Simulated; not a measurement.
# Calculated quadrupolar parameters for SrTiO₃ at a changed volume

The cell is a COD entry, relaxed with PBE at fixed cell and then changed (volume scaled by 1.06, ions relaxed).

Space group I4/mcm (No. 140); a = 5.6191, c = 7.9489 Å.

```csv
site,Wyckoff,site symmetry,x,y,z
Sr,4b,-42m,0.0000,0.5000,0.2500
Ti,4c,4/m..,0.0000,0.0000,0.0000
O5,4a,422,0.0000,0.0000,0.2500
O7,8h,m.2m,0.2283,0.7283,0.0000
```

One atom of each set is listed; the run and its k-mesh use a cell of 10 atoms with edges of 5.62, 5.62, 5.62 Å.

Method: Kohn–Sham DFT, PBE, plane waves and PAW, scalar-relativistic, 420 eV cutoff, Γ-centred 8×8×8 k-points, Fermi–Dirac smearing 0.02 eV.

V_zz is the principal component of the electric field gradient with the largest magnitude, η = (V_xx − V_yy)/V_zz and C_Q = eQV_zz/h.

⁸⁷Sr: I = 9/2, Q = 305.0 mb; ⁴⁷Ti: I = 5/2, Q = 302.0 mb; 17O: I = 5/2, Q = -25.58 mb. Nuclear quadrupole moments: year-2017 set (Pyykkö).

(1) Give the quadrupolar parameters of the distinct sites.

## Answers

(1) 

```tsv
site	atoms	first shell	V_zz (10²¹ V/m²)	η	C_Q (MHz)
Sr	2	12 O at 2.69–2.93 Å	-1.31	0.00	-9.66
Ti	2	6 O at 1.99 Å	-0.27	0.00	-2.00
O5	2	2 Ti at 1.99 Å, angle 180°; also 4 Sr at 2.81 Å	1.79	0.00	-1.10
O7	4	2 Ti at 1.99 Å, angle 170°; also 4 Sr at 2.69–2.93 Å	2.00	0.02	-1.24
```

An axis of threefold or higher order runs through Sr, Ti and O5, so V_zz lies along it and η is zero. At O7 V_zz points along the line of its two bonds (within 1°).

Without spin–orbit coupling (the program notes it for Sr) the gradients can shift by some per cent, and by up to a factor of two, as the program warns.

The run behind this (10 atoms in its input) took 4.6 s of wall time on 4 threads of AMD EPYC 9R45 (Zen 5), with a peak memory of 0.75 GiB. The command was `dft run input.yaml --threads 4 --pin off --max-ram 8192MiB --backend cpu --events-out ev --progress --plain --runs-dir out`. The host was shared with other jobs. The program was a development build.
